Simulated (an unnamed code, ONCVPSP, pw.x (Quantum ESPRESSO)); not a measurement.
**zirconium (Zr): does the ONCV potential hold in the solid?**

* Element: Zr (Z = 40)
* Generator: ONCVPSP 4.0.1
* Type: optimised norm-conserving Vanderbilt (ONCV)
* Functional: PBE
* Relativity: scalar-relativistic
* Frozen core: [Ar] 3d10
* Valence charge: 12
* Reference configuration: 4s2 4p6 4d2 (charge +2)
* Partial waves: 4s: rc 1.45 bohr, ncon 3, nbas 7, qcut 7.2 1/bohr, 2 projectors, debl 2.9 Ha; 4p: rc 2.00 bohr, ncon 4, nbas 7, qcut 5.7 1/bohr, 2 projectors, debl 1.1 Ha; 4d: rc 2.20 bohr, ncon 4, nbas 9, qcut 6.5 1/bohr, 2 projectors, debl 1.4 Ha
* Local potential: polynomial inside 1.10 bohr (lpopt 5, dvloc0 0 Ha)
* Core correction: none

In the p channel the program set the typed energies aside and used -1.724, 0.250 Ha.

Atomic tests: cutoffs needed: 20 Ha and 24 Ha (the cutoffs (Ha) at which the residual kinetic energy of the hardest occupied pseudo-wave falls to 1 and 0.1 mHa per electron); ghost test: no bound ghost flagged; GHOST(+) flagged for s at 140.9 eV; largest excitation error: +5.7 meV (all-electron minus pseudo) for 4s2 4p6 4d1, out of 4 test configurations.

Crystal test: bcc Zr in pw.x 7.5, no spin, 13³ k-points, Fermi–Dirac smearing 0.01 Ry, cutoffs 55/220 Ry. The lattice is a test structure that the element need not adopt, and mesh and smearing are coarse.

pw.x input:

```
&control
  calculation='scf', prefix='x', pseudo_dir='./', outdir='./tmp', tstress=.true., disk_io='low'
/
&system
  ibrav=0, nat=1, ntyp=1, ecutwfc=55, ecutrho=220, nbnd=14,
  occupations='smearing', smearing='fd', degauss=0.01
/
&electrons
  conv_thr=1e-09, mixing_beta=0.4, electron_maxstep=70
/
ATOMIC_SPECIES
Zr 1.0 Zr.UPF
CELL_PARAMETERS angstrom
  -1.79344322 1.79344322 1.79344322
  1.79344322 -1.79344322 1.79344322
  1.79344322 1.79344322 -1.79344322
ATOMIC_POSITIONS crystal
Zr 0.0000 0.0000 0.0000
K_POINTS automatic
13 13 13 0 0 0
```

```bash
pw.x < Zr.scf.in > Zr.scf.out
```

Problem. How does the run end?

Solution. It converges; the pressure is -0.36 GPa against -0.34 GPa from all-electron LAPW.  The log shows:

```
     kinetic-energy cutoff     =      55.0000  Ry
     charge density cutoff     =     220.0000  Ry
     scf convergence threshold =      1.0E-09
     Exchange-correlation= PBE
     number of k points=    84  Fermi-Dirac smearing, width (Ry)=  0.0100
     iteration #  1     ecut=    55.00 Ry     beta= 0.40
     total energy              =     -94.49852102 Ry
     estimated scf accuracy    <       2.68558441 Ry
     iteration #  2     ecut=    55.00 Ry     beta= 0.40
     total energy              =     -94.47285196 Ry
     estimated scf accuracy    <       0.35773143 Ry
     iteration #  3     ecut=    55.00 Ry     beta= 0.40
     total energy              =     -94.55109605 Ry
     estimated scf accuracy    <       0.00453171 Ry
     iteration #  4     ecut=    55.00 Ry     beta= 0.40
     total energy              =     -94.55195147 Ry
     estimated scf accuracy    <       0.00109219 Ry
     [... 2 iterations left out ...]
     iteration #  7     ecut=    55.00 Ry     beta= 0.40
     total energy              =     -94.55207220 Ry
     estimated scf accuracy    <       0.00000015 Ry
     iteration #  8     ecut=    55.00 Ry     beta= 0.40
     total energy              =     -94.55207222 Ry
     estimated scf accuracy    <       0.00000001 Ry
     iteration #  9     ecut=    55.00 Ry     beta= 0.40
     total energy              =     -94.55207222 Ry
     estimated scf accuracy    <          1.8E-09 Ry
     iteration # 10     ecut=    55.00 Ry     beta= 0.40
     the Fermi energy is    13.9072 ev
!    total energy              =     -94.55207222 Ry
     estimated scf accuracy    <          2.1E-10 Ry
     smearing contrib. (-TS)   =      -0.00849538 Ry
     The total energy is F=E-TS. E is the sum of the following terms:
     one-electron contribution =     -19.28289751 Ry
     hartree contribution      =      13.90831675 Ry
     xc contribution           =     -11.85539289 Ry
     ewald contribution        =     -77.31360319 Ry
     convergence has been achieved in  10 iterations
          total   stress  (Ry/bohr**3)                   (kbar)     P=       -3.63
```

Timing: one of the runs behind this, made with ONCVPSP, took 5.1 s on one thread of Intel Xeon at 2.6 GHz. Command: `oncvpsp.x < Zr.dat > Zr.out`. The machine was shared with other jobs.
